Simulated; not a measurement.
## HfS2

```
CELL_PARAMETERS angstrom
0.00000 3.11705 3.11705
3.11705 0.00000 3.11705
3.11705 3.11705 0.00000
ATOMIC_POSITIONS crystal
Hf 0.00000 0.00000 0.00000
S 0.25000 0.25000 0.25000
S 0.75000 0.75000 0.75000
```

Atoms are numbered in the order listed.

Conventional cell: a = 6.234 Å, b = 6.234 Å, c = 6.234 Å, α = 90.00°, β = 90.00°, γ = 90.00°. Hf (atom 1) is surrounded by 8 S at 2.70 Å. S (atom 2) is surrounded by 4 Hf at 2.70 Å.

The structure comes from a relaxation in the same program, started in the fluorite type, and has space group Fm-3m. Whether it is a known phase or the ground state wasn't checked.

No spin–orbit coupling, which matters for the heavy atoms here.

All numbers are computed: DFT, PBE, all-electron LAPW, scalar-relativistic; DFT, PBE, PAW with the program's default frozen-core files, scalar-relativistic.

For LAPW: a Γ-centred 12×12×12 k mesh, Fermi–Dirac smearing of 0.05 eV, basis error target 1 meV/atom, no spin polarisation. PAW takes a cutoff of 420 eV at this cell. The runs share mesh, smearing and spin set-up. Values come from LAPW unless marked.

```yaml
Löwdin_charges_with_0.13_e_of_the_cell_spilling_out_of_the_atomic_basis_so_their_sizes_and_signs_hang_on_that_basis: Hf1 0.91, S2 -0.39 e
Bader_charges_from_the_PAW_run: Hf1 +2.18, S2 -1.09 e
Volume_per_atom: 20.19 Å³
Pressure_at_this_cell: 0.3 kbar
```

(1) Predict this quantity. Band gap.

(2) Predict this quantity. Density of states at the Fermi level (0.2 eV bin).

## Answers

(1) None at this level of theory (metallic, semimetallic, or a small gap that the functional closes).

(2) 0.36 states/eV per cell.

Time and hardware: of two timed runs behind this (inputs of 3 atoms), the shorter took 33 s of wall time and the longer 45 s, on one thread of Intel Xeon Platinum 8488C (Sapphire Rapids). Launch command: `dft run input.yaml --threads 1 --pin off --max-ram 3072MiB --backend cpu --events-out ev --progress --plain --runs-dir out`. The hosts were shared, and the program was a development build.
